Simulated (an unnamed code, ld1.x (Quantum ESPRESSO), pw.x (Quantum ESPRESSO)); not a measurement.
From atom to crystal: RRKJ potential for Si (Z = 14)

| Property | Result |
| --- | --- |
| Element | silicon |
| Generator | ld1.x (Quantum ESPRESSO) 7.5 |
| Type | norm-conserving RRKJ (Kleinman–Bylander form) |
| Functional | PBEsol |
| Relativity | scalar-relativistic |
| Frozen core | [Ne] |
| Valence charge | 4 |
| Reference configuration | 3s2 3p2 |
| Partial waves | 3p (bound): rc 1.55 bohr; 3d channel at 2.98 Ry: rc 1.40 bohr; 3s (bound): rc 1.35 bohr |
| Local potential | the s channel |
| Core correction | none |

Crystal test: bcc Si in pw.x 7.5, no spin, 15³ k-points, Fermi–Dirac smearing 0.01 Ry, cutoffs 100/400 Ry. The reference is all-electron LAPW (unnamed code) with the same functional, mesh and smearing; V0 and B0 come from Birch–Murnaghan fits to the pressures at five volumes. Errors are pseudo minus all-electron; Δ is the rms difference of the E(V) curves that follow from these fits, minima aligned, over ±6 % about the mean V0. Mesh and smearing are coarse, so the numbers serve the comparison and aren't converged zero-temperature values; the lattice is a test structure that the element need not adopt.

| V (Å³/atom) | P all-electron (GPa) | P pseudo (GPa) |
| --- | --- | --- |
| 13.541 | 5.98 | 6.41 |
| 13.898 | 2.87 | 3.27 |
| 14.254 | 0.14 | 0.50 |
| 14.610 | -2.26 | -1.91 |
| 14.967 | -4.35 | -4.04 |

All-electron: a0 = 3.056 Å (V0 = 14.27 Å³/atom), B0 = 101.5 GPa.

Pseudopotential: mean pressure error (GPa): +0.37; a0 (Å): 3.060; a0 error (%): +0.12; B0 error (%): -0.4; Δ (meV/atom): 1.1.

Task: At the middle volume, how do free energy and pressure move when the wave cutoff is lowered (ecutrho kept at four times it)?

Result:

```json
{"cutoff (Ry)": "45", "shift of F (meV/atom)": "+45.4", "shift of P (GPa)": "-0.65"}
{"cutoff (Ry)": "60", "shift of F (meV/atom)": "+27.4", "shift of P (GPa)": "-0.64"}
{"cutoff (Ry)": "80", "shift of F (meV/atom)": "+2.8", "shift of P (GPa)": "-0.33"}
```

The run at the middle volume (120 k-points, 6 iterations) took about 12 s on one core of a shared host (Neoverse-V1, 32 threads, 247 GiB, load 26).
